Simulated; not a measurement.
Theory: DFT PBE, scalar-relativistic, plane waves, PAW. All cells share a 420 eV cutoff and Γ-centred k meshes spaced about 0.3 Å⁻¹ or finer (0.25 for metals, 2π included). No spin polarisation in the final relaxations.

Temperature and zero-point effects are left out. All come from trial cells, and lower structures may exist.

**Question.** Which of these relaxed structures of ZnS7 is the lowest in energy?
A.

```cif
data_structure
_symmetry_space_group_name_H-M 'P2'
_symmetry_Int_Tables_number 3
_cell_length_a 4.5082
_cell_length_b 5.4212
_cell_length_c 11.5064
_cell_angle_alpha 90.000
_cell_angle_beta 95.876
_cell_angle_gamma 90.000
_cell_volume 279.73
loop_
_atom_site_label
_atom_site_type_symbol
_atom_site_symmetry_multiplicity
_atom_site_Wyckoff_symbol
_atom_site_fract_x
_atom_site_fract_y
_atom_site_fract_z
_atom_site_occupancy
Zn1 Zn 1 a 0.00000 0.77420 0.00000 1
S1 S 2 e 0.88341 0.54448 0.26462 1
S2 S 2 e 0.19678 0.71148 0.38046 1
S3 S 2 e 0.70377 0.79791 0.13913 1
S4 S 1 b 0.00000 0.93007 0.50000 1
```

B.

```cif
data_structure
_symmetry_space_group_name_H-M 'P4mm'
_symmetry_Int_Tables_number 99
_cell_length_a 4.7877
_cell_length_b 4.7877
_cell_length_c 8.5708
_cell_angle_alpha 90.000
_cell_angle_beta 90.000
_cell_angle_gamma 90.000
_cell_volume 196.46
loop_
_atom_site_label
_atom_site_type_symbol
_atom_site_symmetry_multiplicity
_atom_site_Wyckoff_symbol
_atom_site_fract_x
_atom_site_fract_y
_atom_site_fract_z
_atom_site_occupancy
Zn1 Zn 1 a 0.00000 0.00000 0.46115 1
S1 S 2 c 0.50000 0.00000 0.50562 1
S2 S 4 d 0.27568 0.27568 0.04051 1
S3 S 1 b 0.50000 0.50000 0.57012 1
```

C.

```cif
data_structure
_symmetry_space_group_name_H-M 'R3m:H'
_symmetry_Int_Tables_number 160
_cell_length_a 9.1495
_cell_length_b 9.1495
_cell_length_c 8.7994
_cell_angle_alpha 90.000
_cell_angle_beta 90.000
_cell_angle_gamma 120.000
_cell_volume 637.94
loop_
_atom_site_label
_atom_site_type_symbol
_atom_site_symmetry_multiplicity
_atom_site_Wyckoff_symbol
_atom_site_fract_x
_atom_site_fract_y
_atom_site_fract_z
_atom_site_occupancy
Zn1 Zn 3 a 0.00000 0.00000 0.72622 1
S1 S 9 b 0.21529 0.43058 0.60728 1
S2 S 9 b 0.79175 0.20825 0.37097 1
S3 S 3 a 0.00000 0.00000 0.48404 1
```

**Answer.** A. It has space group P2 (No. 3); the next, C, with space group R3m (No. 160), lies 182 meV/atom higher. Counting S atoms around Zn (those within 1.25 times the shortest such distance or 1.15 times the sum of covalent radii; a plus sign parts nearer from farther groups), the lowest has Zn 2 and the next has Zn 1+3. The lowest and the next both hold S–S units of three or more atoms.

Weakly bound directions are ill-defined at this level, which has no dispersion term (P2, R3m, P4mm), and this can change margins and order among such cells. The P2 cell has imaginary phonons, to 51i cm⁻¹. Without a clear test, and held by symmetry: R3m and P4mm. Some types were kept out of the candidates beforehand, so the set may lack a known form.

Timing: 6 of the runs behind this (PBE cell relaxation; inputs of 8 atoms) needed 25 s to 1.9 min of wall time each (median 81 s), on one thread of Arm Neoverse V2. Launch command: `dft run input.yaml --threads 1 --pin off --max-ram 2560MiB --backend cpu --events-out ev --progress --plain --runs-dir out`. The hosts were shared, and the program was a development build.
